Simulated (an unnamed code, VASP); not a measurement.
# Al2GaN3: VASP beside the unnamed code

INCAR

```
ALGO = Normal ; EDIFF = 1E-6
ENCUT = 520 ; GGA = PE
ISIF = 2 ; ISMEAR = 0
LASPH = T ; LCHARG = F
LREAL = F ; LWAVE = F
NBANDS = 26 ; NELM = 80
PREC = Accurate ; SIGMA = 0.1
```

Contents of KPOINTS:

```
k-points
0
Gamma
  8 8 8
```

POSCAR

```
Al2GaN3
1.0
   -1.6812184300      1.6812184300      7.1328057100
    1.6812184300     -1.6812184300      7.1328057100
    1.6812184300      1.6812184300     -7.1328057100
Al Ga N
2 1 3
Direct
    0.6666666700      0.6666666700      0.0000000000
    0.3333333300      0.3333333300      0.0000000000
    0.0000000000      0.0000000000      0.0000000000
    0.8333333300      0.8333333300      0.0000000000
    0.5000000000      0.5000000000      0.0000000000
    0.1666666700      0.1666666700      0.0000000000
```

Input for the unnamed code:

```yaml
crystal:
  lattice:
    - [-1.68121843, 1.68121843, 7.13280571]
    - [1.68121843, -1.68121843, 7.13280571]
    - [1.68121843, 1.68121843, -7.13280571]
  atoms:
    - { symbol: Al, position: [0.66666667, 0.66666667, 0.0] }
    - { symbol: Al, position: [0.33333333, 0.33333333, 0.0] }
    - { symbol: Ga, position: [0.0, 0.0, 0.0] }
    - { symbol: "N", position: [0.83333333, 0.83333333, 0.0] }
    - { symbol: "N", position: [0.5, 0.5, 0.0] }
    - { symbol: "N", position: [0.16666667, 0.16666667, 0.0] }
basis:
  ecutwfc: 420
kpoints:
  mp_grid: { grid: [8, 8, 8] }
hamiltonian:
  xc: pbe
scf:
  occupations: { method: gaussian, width: 0.1 }
  lower_state_search: "off"
output:
  forces: true
  stress: true
  eigenvalues: true
```

Alike in both runs: task single point; functional PBE; k mesh 8 × 8 × 8; occupations gaussian, width 0.1 eV; no spin polarisation.

|  | VASP | unnamed code |
| --- | --- | --- |
| version | VASP 6.6.1 | unnamed code |
| potentials or method | VASP PAW PBE potentials, release 64 (Al, Ga_d, N) | scalar-relativistic, plane waves, PAW |
| plane-wave cutoff (eV) | 520 | 420 |
| valence electrons in the cell | 34 | 34 |

```csv
,VASP,unnamed code,unnamed code less VASP
gap on the k mesh at the Fermi level (eV),none,none,-
rms of the force components (eV/Å),0.133,0.131,-0.0028
```

Atom by atom the forces differ by 0.003 eV/Å (rms over components). A gap of «none» marks a metal or a gap that the smearing closes. The functional is the same, so the differences come from potentials, cutoffs and numerics.

How long it took:

|  | VASP | unnamed code |
| --- | --- | --- |
| wall time | not given | 3.1 s |
| run on | 1 core | 1 thread |
| processor | Intel Xeon 6975P-C (Granite Rapids) | Intel Xeon 6975P-C (Granite Rapids) |
| launch command | `mpirun -np 1 vasp_std > vasp.out` | `dft run input.yaml --threads 1 --pin off --max-ram 2560MiB --backend cpu --events-out ev --progress --plain --runs-dir out` |

Each run was timed once on a host shared with other jobs, which can slow it. A time includes anything else that the run computed. The unnamed code was a development build.
